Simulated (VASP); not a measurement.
Ge48PH19, a slab with vacuum:

```
Ge H P
1.0
     8.00162    8.00162    0.00000
    -8.00162    8.00162    0.00000
     0.00000    0.00000   23.74190
Ge H P
48 19 1
Cartesian
  2.9680 7.9976 9.9850
  1.0529 11.9480 9.9852
  -7.2070 8.0007 10.3592
  1.0528 4.0518 9.9872
  3.4787 12.0169 10.8169
  -4.6885 7.9999 10.3222
  3.4794 3.9782 10.8201
  0.5382 8.0000 10.8435
  3.8967 10.1249 9.1708
  0.0744 14.0137 9.1050
  0.0724 1.9882 9.1067
  0.0641 6.1422 9.1894
  -4.1217 5.9001 9.1644
  -4.1208 10.0986 9.1625
  3.9002 5.8717 9.1772
  0.0635 9.8580 9.1893
  5.9668 10.0041 7.8080
  -5.9716 5.9995 7.5504
  -5.9725 10.0095 7.5512
  1.9884 5.9961 7.5660
  -2.0239 5.9997 7.8473
  -2.0230 10.0035 7.8459
  5.9674 5.9987 7.8092
  1.9866 10.0140 7.5631
  5.9749 8.0014 6.3487
  2.0052 12.0067 6.1679
  -6.0134 8.0044 6.1768
  2.0062 4.0030 6.1689
  -1.9835 4.0124 6.3571
  -2.0331 8.0015 6.3712
  -1.9830 11.9916 6.3569
  1.9687 8.0040 6.1798
  4.0085 8.0018 4.8345
  -0.0270 12.0019 4.8288
  7.9515 8.0014 4.8418
  -0.0266 4.0018 4.8296
  -3.9562 4.0007 4.8415
  -3.9819 8.0020 4.8324
  -3.9558 12.0028 4.8416
  -0.0674 8.0014 4.8451
  4.0008 10.0020 3.4394
  0.0000 14.0028 3.4394
  0.0000 2.0004 3.4394
  0.0000 6.0012 3.4394
  -4.0008 6.0012 3.4394
  -4.0008 10.0020 3.4394
  4.0008 6.0012 3.4394
  0.0000 10.0020 3.4394
  5.2174 10.0020 2.5000
  2.7842 10.0020 2.5000
  1.2166 14.0028 2.5000
  -1.2166 14.0028 2.5000
  1.2166 2.0004 2.5000
  -1.2166 2.0004 2.5000
  1.2166 6.0012 2.5000
  -1.2166 6.0012 2.5000
  -2.7842 6.0012 2.5000
  -5.2174 6.0012 2.5000
  -2.7842 10.0020 2.5000
  -5.2174 10.0020 2.5000
  5.2174 6.0012 2.5000
  2.7842 6.0012 2.5000
  1.2166 10.0020 2.5000
  -1.2166 10.0020 2.5000
  -4.7122 9.1492 12.9014
  -4.8974 7.0842 12.9937
  -7.7817 8.0007 11.8049
  -3.9105 8.0178 12.5427
```

The cell was built by a generator and needn't be a form met in nature.

Base run:

```yaml
Program: VASP 6.6.1
Functional: rev-vdW-DF2
Potentials_or_basis: VASP PAW PBE potentials, release 64 (Ge_d, H, P)
Cutoff: 400 eV
k_mesh: 1 × 1 × 1
Occupations: gaussian, width 0.05 eV
Spin: no spin polarisation
```

Its results: band gap on the k mesh 0.39 eV, direct; largest force 0.240 eV/Å.

Question: The run is repeated on the same cell with these changes: functional from rev-vdW-DF2 to RPBE; dispersion from none to D3(BJ). What comes out?

Answer: Band gap on the k mesh 0.47 eV, direct; largest force 0.499 eV/Å.

Several settings changed at once, so the effect can't be laid on one alone.

Caveats: the PAW data sets were made with another functional, which shifts forces and pressure a little.

A k mesh can miss the band edges.

Wall times with 68 atoms in the input: RPBE+D3(BJ) single point, 2.9 min; rev-vdW-DF2 single point, 6.7 min. They ran on 8 MPI ranks of AMD EPYC 9R45 (Zen 5). Launch command: `mpirun -np 8 vasp_gam > vasp.out`. The times give a sense of scale, and aren't a controlled comparison. The hosts were shared with other jobs.
